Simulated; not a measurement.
A crystal relaxed with r2SCAN in a plane-wave code has space group I-42m (No. 121) and a = 5.525 Å, c = 11.001 Å.

```json
{"atom": "Zn", "site": "4d", "x": "0.0000", "y": "0.5000", "z": "0.2500"}
{"atom": "S", "site": "8i", "x": "0.2330", "y": "0.7670", "z": "0.3676"}
{"atom": "Zn", "site": "2b", "x": "0.5000", "y": "0.5000", "z": "0.0000"}
{"atom": "Xx", "site": "2a", "x": "0.0000", "y": "0.0000", "z": "0.0000"}
```

The r2SCAN gap is direct at Γ: 1.72 eV. With HSE06 the gap is 2.38 eV and direct, at Γ. Meshes: r2SCAN 6×6×6, HSE06 4×4×4. r2SCAN's ε∞ is 6.2 along x and y, 6.0 along z.

**Question.** Which element is Xx?
A. Hg
B. Mg
C. Cd

**Answer.** A. Xx is Hg: an ordered 8-atom cell of Zn3HgS4 on the zincblende lattice (I-42m). Zn is surrounded by 4 S at 2.35 Å; S is surrounded by 3 Zn at 2.33–2.35 Å and 1 Hg at 2.54 Å; Zn is surrounded by 4 S at 2.33 Å; Hg is surrounded by 4 S at 2.54 Å.

Spin-unpolarised throughout. Whether this structure exists isn't addressed.

Spin-orbit coupling is left out; in compounds of Pb, Bi, Tl or Hg it can lower a gap by up to about 1 eV, split its edges or invert the bands.

The meshes of the hybrids are coarse, so their gaps aren't converged to the digits shown.

For a response run the program warns that the ground state's bands aren't all converged, so ε∞ carries an extra error.

Time and hardware: 7 timed runs behind this (inputs of 8 atoms) took 22 s to 2.5 min of wall time each (median 65 s), on 2 threads of AMD EPYC 7R13 (Zen 3), plus one NVIDIA H100 GPU for 3 of the runs. Of these: r2SCAN single point, 24 s on 2 threads; r2SCAN relaxation, 77 s on 2 threads. The times give a sense of scale, and aren't a controlled comparison. The hosts were shared, and the program was a development build.
